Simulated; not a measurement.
Method: DFT PBE, scalar-relativistic, plane waves, PAW. Settings: cutoff 420 eV, Γ-centred meshes spaced at most about 0.3 Å⁻¹, and about 0.25 Å⁻¹ or finer for metals (2π included), Gaussian smearing. No spin polarisation in the final relaxations.

Temperature and zero-point effects are left out. All come from trial cells, and lower structures may exist.

Question: Order these relaxed structures of LaRu2 by energy, lowest first, with the energy over the lowest of them.
A.

```
CELL_PARAMETERS angstrom
3.99759 0.00000 0.00000
0.00000 3.99759 0.00000
0.00000 0.00000 4.66774
ATOMIC_POSITIONS crystal
La 0.00000 0.00000 0.00000
Ru 0.50000 0.50000 0.25107
Ru 0.50000 0.50000 0.74893
```

B.

```
CELL_PARAMETERS angstrom
0.00000 3.14763 3.14763
3.14763 0.00000 3.14763
3.14763 3.14763 0.00000
ATOMIC_POSITIONS crystal
La 0.00000 0.00000 0.00000
Ru 0.75000 0.75000 0.75000
Ru 0.25000 0.25000 0.25000
```

C.

```
CELL_PARAMETERS angstrom
4.18227 0.00000 0.00000
-2.09114 3.62195 0.00000
0.00000 0.00000 4.53147
ATOMIC_POSITIONS crystal
La 0.00000 0.00000 0.00000
Ru 0.33333 0.66667 0.50000
Ru 0.66667 0.33333 0.50000
```

Answer: C (0 meV/atom), A (736 meV/atom), B (970 meV/atom). Forms: C AlB2 type, P6/mmm; A P4/mmm; B fluorite type, Fm-3m. Counting all near atoms (those within 1.25 times the shortest distance at each site; a plus sign parts nearer from farther groups): C has La 12, Ru 3; A has La 8, Ru 2; B has La 8, Ru 4+6. Even the lowest lies +0.03 eV/atom against the elements.

Cells relaxed within their symmetry can be saddle points. The part of the Crystallography Open Database at hand lists LaRu2 in space group No. 227, which no cell shown has. Some types were kept out of the candidates beforehand, so the set may lack a known form.

Run times: 3 of the runs behind this (PBE cell relaxation; inputs of 3 atoms) took 31 to 78 s of wall time each, on one thread of Arm Neoverse V2. Launch command: `dft run input.yaml --threads 1 --pin off --max-ram 2560MiB --backend cpu --events-out ev --progress --plain --runs-dir out`. The hosts were shared, so the times are rough. The program was a development build.
